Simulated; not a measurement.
# Energy ranking of SnPb3Se4 structures

Method: DFT PBE, scalar-relativistic, plane waves, PAW. All cells share a 420 eV cutoff and Γ-centred k meshes spaced at most about 0.3 Å⁻¹ (about 0.25 or finer for metals, 2π included). No spin polarisation.

Formation energies are uncorrected and refer to the elements' standard structures at the same level. The references include grey tin.

These are static total energies at zero pressure. Only the structures computed here compete, so a lower one can exist. The k mesh leaves some 4 meV/atom of noise in the energy of each metallic cell. Spin–orbit coupling, which can matter for Pb, is left out. Kohn–Sham gaps at this level usually fall short of measured ones. The missing spin–orbit coupling can work the other way here. The zero gap of Cmmm, P4/mmm, I4/mmm, Pm-3m may come from the functional, which often closes small gaps. The reference form of Se is held partly by dispersion forces, which this level lacks.

Invented guesses were relaxed alike, and ends that match in structure were merged. ΔE counts from the first row. Coordination counts Se atoms around Pb and Sn (those within 1.25 times the shortest such distance or 1.15 times the sum of covalent radii, 1.27 where that leaves under three; a plus sign parts nearer from farther groups; the shortest distance is added where it exceeds 1.18 times the sum of covalent radii). The ends were matched against large subsets of the Crystallography Open Database and the Materials Project, so a missing match doesn't prove that a structure is unreported.

```tsv
#	reached from	type and space group	atoms	Å³/atom	coordination	ΔE (meV/atom)	gap on mesh (eV)	in databases	checks
1	a relaxed cell, shaken at random and relaxed again	R3m (No. 160)	8	29.8	Sn 3+3, Pb 6	0	0.13	no match	no imaginary mode at Γ (other wave vectors untested)
2	Sn and Pb ordered on rock salt sites	Cmmm (No. 65)	8	29.5	Sn 6 from 3.1 Å, Pb 6	2	0.00	no match	-
3	Sn and Pb ordered on rock salt sites	P4/mmm (No. 123)	8	29.5	Sn 6, Pb 6	3	0.00	no match	imaginary modes on a 2×2×1 q mesh (to 48i cm⁻¹)
4	Sn and Pb ordered on rock salt sites	I4/mmm (No. 139)	8	29.5	Sn 6, Pb 6	3	0.00	no match	-
5	Sn and Pb ordered on rock salt sites	Pm-3m (No. 221)	8	29.5	Sn 6 from 3.1 Å, Pb 6	3	0.00	no match	-
```

The first two are tied within the noise. The first: Space group R3m (No. 160), trigonal, a = 8.763 Å, c = 10.767 Å. Sn has 3 Se at 2.88 Å and 3 Se at 3.33 Å; Pb has 6 Se at 3.07–3.14 Å; around Se on a site of symmetry 3m lie 6 Pb at 3.07–3.14 Å; Se on a site of symmetry m is surrounded by 1 Sn at 2.88 Å, 4 Pb at 3.08–3.14 Å and 1 Sn at 3.33 Å. Its energy over the elements is −0.531 eV/atom. A negative formation energy is needed for stability but isn't enough: competing phases decide. An observed structure of this formula, if there is one, may be missing.

```xyz
8
Lattice="4.3817 2.5298 3.5890 -4.3817 2.5298 3.5890 0.0000 -5.0595 3.5890" Properties=species:S:1:pos:R:3 pbc="T T T"
Sn    0.0000    0.0000   10.6075
Pb    2.1908    1.2649    7.1460
Pb    0.0000   -2.5298    7.1460
Pb   -2.1908    1.2649    7.1460
Se    0.0000    0.0000    5.4109
Se    2.2751    1.3136    1.8827
Se    0.0000   -2.6271    1.8827
Se   -2.2751    1.3136    1.8827
```

The second: Space group Cmmm (No. 65), orthorhombic, a = 8.742 Å, b = 12.363 Å, c = 4.371 Å. Sn is surrounded by 6 Se at 3.06 Å; Pb on a site of symmetry 2/m is surrounded by 6 Se at 3.09 Å; around Pb on a site of symmetry mmm lie 6 Se at 3.12 Å; Se on a site of symmetry m2m is surrounded by 1 Sn at 3.06 Å and 5 Pb at 3.09–3.12 Å; 1 more site not described. Counting Se atoms around Pb and Sn, the first has Sn 3+3, Pb 6 and the second has Sn 6 from 3.1 Å, Pb 6. Shaken at random and relaxed again, row 3 came back. Cells without such a test can be saddle points.

```yaml
crystal:
  lattice:
    - [4.37100, -6.18153, 0.00000]
    - [4.37100, 6.18153, 0.00000]
    - [0.00000, 0.00000, 4.37119]
  atoms:
    - { symbol: Sn, position: [0.00000, 0.00000, 0.00000] }
    - { symbol: Pb, position: [0.00000, 0.50000, 0.50000] }
    - { symbol: Pb, position: [0.50000, 0.00000, 0.50000] }
    - { symbol: Pb, position: [0.50000, 0.50000, 0.00000] }
    - { symbol: Se, position: [0.75271, 0.24729, 0.00000] }
    - { symbol: Se, position: [0.75531, 0.75531, 0.50000] }
    - { symbol: Se, position: [0.24469, 0.24469, 0.50000] }
    - { symbol: Se, position: [0.24729, 0.75271, 0.00000] }
```
